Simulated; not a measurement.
Level of theory: DFT PBE, scalar-relativistic, plane waves, PAW. Plane waves to 420 eV, an 8×4×6 mesh through Γ for the 12-atom cell and 0.02 eV Gaussian smearing; no spin polarisation.

Formation energies are uncorrected and count from the elements' standard states at the same level.

Q: Suggest a trial structure for an orthorhombic semiconductor that holds O and 1 more element, with a gap near 0.9 eV, a formation energy near −1.33 eV/atom and a density near 5.02 g/cm³, in a cell of 12 atoms.

A: ZnO, space group Pmmn (No. 59). Around Zn on a site of symmetry m lie 4 O at 1.97–2.03 Å; Zn on a site of symmetry mm2 has 4 O at 1.98–2.02 Å; O on a site of symmetry mm2 has 4 Zn at 1.97–2.02 Å; around O on a site of symmetry m lie 4 Zn at 1.98–2.03 Å.

```cif
data_structure
_symmetry_space_group_name_H-M 'P 1'
_symmetry_Int_Tables_number 1
_cell_length_a 3.3500
_cell_length_b 10.1517
_cell_length_c 4.7518
_cell_angle_alpha 90.000
_cell_angle_beta 90.000
_cell_angle_gamma 90.000
_cell_volume 161.60
loop_
_atom_site_label
_atom_site_type_symbol
_atom_site_fract_x
_atom_site_fract_y
_atom_site_fract_z
_atom_site_occupancy
Zn1 Zn 0.50000 0.85147 0.10749 1
Zn2 Zn 0.50000 0.14853 0.10749 1
Zn3 Zn 0.00000 0.00000 0.61131 1
Zn4 Zn 0.50000 0.50000 0.38869 1
Zn5 Zn 0.00000 0.35147 0.89251 1
Zn6 Zn 0.00000 0.64853 0.89251 1
O1 O 0.50000 0.00000 0.37433 1
O2 O 0.00000 0.84804 0.87196 1
O3 O 0.00000 0.15196 0.87196 1
O4 O 0.50000 0.34804 0.12804 1
O5 O 0.50000 0.65196 0.12804 1
O6 O 0.00000 0.50000 0.62567 1
```

* Volume per atom: 13.47 Å³
* Density: 5.02 g/cm³
* Energy over the elements: −1.334 eV/atom
* Gap on the 8×4×6 mesh of the 12-atom cell: 0.87 eV

It was reached by relaxing an invented guess, and it needn't be the stable form of this composition. Other answers may fit too; this one was computed.

Kohn–Sham gaps at this level usually fall short of measured ones. A later test with randomly moved atoms came back to the same energy, though modes that don't fit the test's cell weren't probed.

Wall times with 12 atoms in the input, where recorded: PBE single point, 5.8 s; PBE cell relaxation, 29 s. They ran on 4 threads of Arm Neoverse V1. Launch command: `dft run input.yaml --threads 4 --pin off --max-ram 8192MiB --backend cpu --events-out ev --progress --plain --runs-dir out`. Each time covers all that its run computed. The hosts were shared, so the times are rough. The program was a development build.
